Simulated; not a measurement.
**What DFT gives for K₂SeO₃**

```xyz
12
Lattice="3.0398 5.2651 0.0000 -3.0398 5.2651 0.0000 0.0000 0.0000 6.8446" Properties=species:S:1:pos:R:3 pbc="T T T"
K     0.0000    0.0000    0.0000
O     0.4754    2.0092    1.7762
O     1.0621    4.6723    1.7762
O    -1.5375    3.8488    1.7762
O    -0.4754    8.5211    5.0684
O    -1.0621    5.8580    5.0684
O     1.5375    6.6814    5.0684
K    -0.0003    3.5103    4.2751
K     0.0003    7.0200    2.5694
Se   -0.0003    3.5103    0.9875
Se    0.0003    7.0200    5.8570
K     0.0000    0.0000    3.4223
```

Single point with r2SCAN, no spin polarisation. Cutoff 500 eV, PAW datasets, 5×5×4 Γ-centred k mesh, fermi-dirac filling (width 0.1 eV).

**Question.** Metal or insulator? Give the gap.

**Answer.** The gap is 4.51 eV, indirect (the least direct gap found is 4.75 eV).

**Question.** Which atom feels the largest force, and which way?

**Answer.** The largest is on Se10 (and as large on other atoms): 2.72 eV/Å, components (0.00, 0.00, 2.72). It makes 63° with the line to a nearest neighbour, O4 at 1.76 Å.

**Question.** What is the character of the valence top and the conduction bottom?

**Answer.** Within 0.7 eV of the edges, the states project mainly on O p (90 %) below the gap and on Se p (46 %) and O p (30 %) above it.

**Question.** What do density and ELF say about some of the short contacts?

**Answer.** O–Se at 1.76 Å: least valence density 1.27 e/Å³ and ELF 0.69 there, a shared, covalent-like contact. K–O at 2.64 Å: least valence density 0.13 e/Å³ and ELF 0.04 there, a closed-shell (ionic or weak) contact. Both are smooth PAW fields, read partly inside the augmentation spheres.

Origin: a known structure type with other elements, at an estimated volume, so it need not be a known compound. Caveats: atoms or cell far from equilibrium.

Run time: the run behind this (12 atoms in its input) took 34 s (wall time) on one thread (processor not recorded). The program was a development build.
